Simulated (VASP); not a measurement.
# Settings for Pt: band structure

Pt, Fm-3m (no. 225), 1 atom in the cell. PBEsol, spin-orbit coupling; PAW potentials Pt (PBE set). VASP 6.6.1.

Wanted: band energies at the path's corners within 0.1 eV.

What the run is for: bands; Route: KPOINTS_OPT.

Caution: the series after EDIFF ran at its loose choice, so their scatter is partly unfinished convergence.

Band energies at the path's corners: the four highest filled and four next bands alone, counted from the Fermi level of the mesh, whose own shifts they hold.

POSCAR:
```
Pt
1.0
    0.0000000000      1.9609000000      1.9609000000
    1.9609000000      0.0000000000      1.9609000000
    1.9609000000      1.9609000000      0.0000000000
Pt
1
Direct
    0.0000000000      0.0000000000      0.0000000000
```

The series start from Plane-wave cutoff (eV): 260; Smearing width (eV): 0.07; k-point mesh: 13 × 13 × 13; Electronic threshold (eV): 1e-6; Precision mode (PREC): Accurate; Bands in all (NBANDS): 38; Aspherical gradient terms in the spheres (LASPH): yes; Highest l that the mixer handles (LMAXMIX): 4. Each series keeps the choices made before it, and each single choice may use up half of a tolerance.

## Plane-wave cutoff (eV)

| Plane-wave cutoff (eV) | Band energies at the path's corners, largest deviation (eV) | Time (s) |
|---|---|---|
| 180 | 0.35 | 11 |
| 230 | 0.05 | 18 |
| 260 | 0.01 | 23 |
| 300 | 0.01 | 25 |
| 370 | 0.00 | 46 |
| 460 (reference) | 0.00 | 57 |

Chosen: 260, the loosest value from which every tighter one stays within half of the tolerance.

## Smearing width (eV)

| Smearing width (eV) | Band energies at the path's corners, largest deviation (eV) | Time (s) |
|---|---|---|
| 0.3 | 0.01 | 22 |
| 0.2 | 0.01 | 22 |
| 0.15 | 0.01 | 25 |
| 0.1 | 0.01 | 23 |
| 0.07 | 0.01 | 23 |
| 0.04 (reference) | 0.00 | 25 |

Chosen: 0.3.

These runs use the 13 × 13 × 13 mesh, and narrower widths need denser meshes.

## k-point mesh

| k-point mesh | Band energies at the path's corners, largest deviation (eV) | Time (s) |
|---|---|---|
| 5 × 5 × 5 | 0.03 | 12 |
| 7 × 7 × 7 | 0.08 | 13 |
| 8 × 8 × 8 | 0.03 | 15 |
| 10 × 10 × 10 | 0.02 | 18 |
| 13 × 13 × 13 | 0.01 | 22 |
| 16 × 16 × 16 | 0.00 | 31 |
| 19 × 19 × 19 (reference) | 0.00 | 42 |

Chosen: 8 × 8 × 8.

## Electronic threshold (eV)

| Electronic threshold (eV) | Band energies at the path's corners, largest deviation (eV) | Time (s) |
|---|---|---|
| 0.001 | 0.00 | 11 |
| 0.0001 | 0.00 | 13 |
| 1e-5 | 0.00 | 13 |
| 1e-6 | 0.00 | 15 |
| 1e-7 (reference) | 0.00 | 15 |

Chosen: 0.001.

## Precision mode (PREC)

| Precision mode (PREC) | Band energies at the path's corners, largest deviation (eV) | Time (s) |
|---|---|---|
| SingleN | 0.00 | 6.6 |
| Normal | 0.00 | 6.8 |
| Accurate (reference) | 0.00 | 11 |

Chosen: SingleN.

## Bands in all (NBANDS)

| Bands in all (NBANDS) | Band energies at the path's corners, largest deviation (eV) | Time (s) |
|---|---|---|
| 20 | 0.00 | 3.7 |
| 22 | 0.00 | 4.4 |
| 24 | 0.00 | 4.7 |
| 28 | 0.00 | 5.4 |
| 38 | 0.00 | 6.6 |
| 58 (reference) | 0.00 | 9.7 |

Chosen: 20.

## Aspherical gradient terms in the spheres (LASPH)

| Aspherical gradient terms in the spheres (LASPH) | Band energies at the path's corners, largest deviation (eV) | Time (s) |
|---|---|---|
| yes | 0.00 | 3.7 |
| no | 0.00 | 3.3 |

Chosen: yes; no other choice that stays within half of the tolerance saves 30 % of the time.

## Highest l that the mixer handles (LMAXMIX)

| Highest l that the mixer handles (LMAXMIX) | Band energies at the path's corners, largest deviation (eV) | Time (s) |
|---|---|---|
| 4 | 0.00 | 3.7 |
| 2 | 0.00 | 3.7 |
| 6 | 0.00 | 3.7 |

Chosen: 4.

## All choices together

| Input | Band energies at the path's corners, largest deviation (eV) | Time (s) |
|---|---|---|
| the program's defaults (naive) | 0.11 | 4.6 |
| chosen settings | 0.04 | 3.7 |
| reference settings throughout | 0.00 | 164 |

The tolerance is met.

## The input

INCAR:
```
SYSTEM = Pt
  GGA = PS
  LSORBIT = .TRUE.
  MAGMOM = 0 0 0
  LORBIT = 11
  ISMEAR = 0
  SIGMA = 0.3
  LWAVE = .FALSE.
  LCHARG = .FALSE.
  NBANDS = 20
  PREC = SingleN
  LASPH = .TRUE.
  LREAL = .FALSE.
  ALGO = Normal
  EDIFF = 0.001
  NELM = 200
  GGA_COMPAT = .FALSE.
  ENCUT = 260
  LMAXMIX = 4
```

KPOINTS:
```
Automatic mesh
0
Gamma
  8 8 8
  0 0 0
```

KPOINTS_OPT:
```
path GXWKGLUWLK,UX
12
line-mode
reciprocal
 0.0000000000  0.0000000000  0.0000000000  G
 0.5000000000  0.0000000000  0.5000000000  X

 0.5000000000  0.0000000000  0.5000000000  X
 0.5000000000  0.2500000000  0.7500000000  W

 0.5000000000  0.2500000000  0.7500000000  W
 0.3750000000  0.3750000000  0.7500000000  K

 0.3750000000  0.3750000000  0.7500000000  K
 0.0000000000  0.0000000000  0.0000000000  G

 0.0000000000  0.0000000000  0.0000000000  G
 0.5000000000  0.5000000000  0.5000000000  L

 0.5000000000  0.5000000000  0.5000000000  L
 0.6250000000  0.2500000000  0.6250000000  U

 0.6250000000  0.2500000000  0.6250000000  U
 0.5000000000  0.2500000000  0.7500000000  W

 0.5000000000  0.2500000000  0.7500000000  W
 0.5000000000  0.5000000000  0.5000000000  L

 0.5000000000  0.5000000000  0.5000000000  L
 0.3750000000  0.3750000000  0.7500000000  K

 0.6250000000  0.2500000000  0.6250000000  U
 0.5000000000  0.0000000000  0.5000000000  X
```

Commands:
```
cat potpaw_PBE.64/Pt/POTCAR > POTCAR
mpirun -np 1 vasp_ncl > vasp.out
```

The chosen input took VASP 6.6.1 3.7 s on 1 core (Intel Xeon 6975P-C (Granite Rapids)), a shared host.

## An input that fails: damping step far too long

It ends without the result that was asked for.

Changes against the starting input:
```
- ALGO = Normal
- NELM = 200
+ ALGO = Damped
+ NELM = 77
+ TIME = 4.0
```
